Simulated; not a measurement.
# AlGa3As4 and its competing phases

Method: DFT PBE, scalar-relativistic, plane waves, PAW. All cells share a 420 eV cutoff and Γ-centred k meshes spaced at most about 0.3 Å⁻¹ (2π included). No spin polarisation.

Formation energies are uncorrected and refer to the elements' standard structures at the same level.

All energies are static (0 K, no zero-point motion). The reference form of As is held partly by dispersion forces, which this level lacks.

The competitors are the elements and 5 reference phases of this chemical system (from databases or known types: Al3Ga, AlAs, AlGaAs2, Ga3As, GaAs), relaxed at the same level; other known phases may be missing.

The candidate was reached from: Al and Ga ordered on zinc blende sites.

```xyz
8
Lattice="5.7404 0.0000 0.0000 0.0000 5.7404 0.0000 0.0000 0.0000 5.7404" Properties=species:S:1:pos:R:3 pbc="T T T"
Al    2.8702    2.8702    2.8702
Ga    2.8702    0.0000    0.0000
Ga    0.0000    0.0000    2.8702
Ga    0.0000    2.8702    0.0000
As    4.3014    1.4390    4.3014
As    4.3014    4.3014    1.4390
As    1.4390    1.4390    1.4390
As    1.4390    4.3014    4.3014
```

Problem. Where does it stand against these competitors?

Solution. Too close to call. Its formation energy is -0.383 eV/atom. The lowest competing mixture at this composition is this:

| phase | space group | source | share of atoms | ΔE_f (eV/atom) |
| --- | --- | --- | --- | --- |
| AlAs | F-43m (No. 216) | COD | 0.2500 | -0.487 |
| GaAs | F-43m (No. 216) | COD | 0.7500 | -0.352 |

The mixture lies at -0.386 eV/atom, and the candidate lies level with it within the noise. The candidate matches no cell in the subsets of the Crystallography Open Database and the Materials Project at hand.
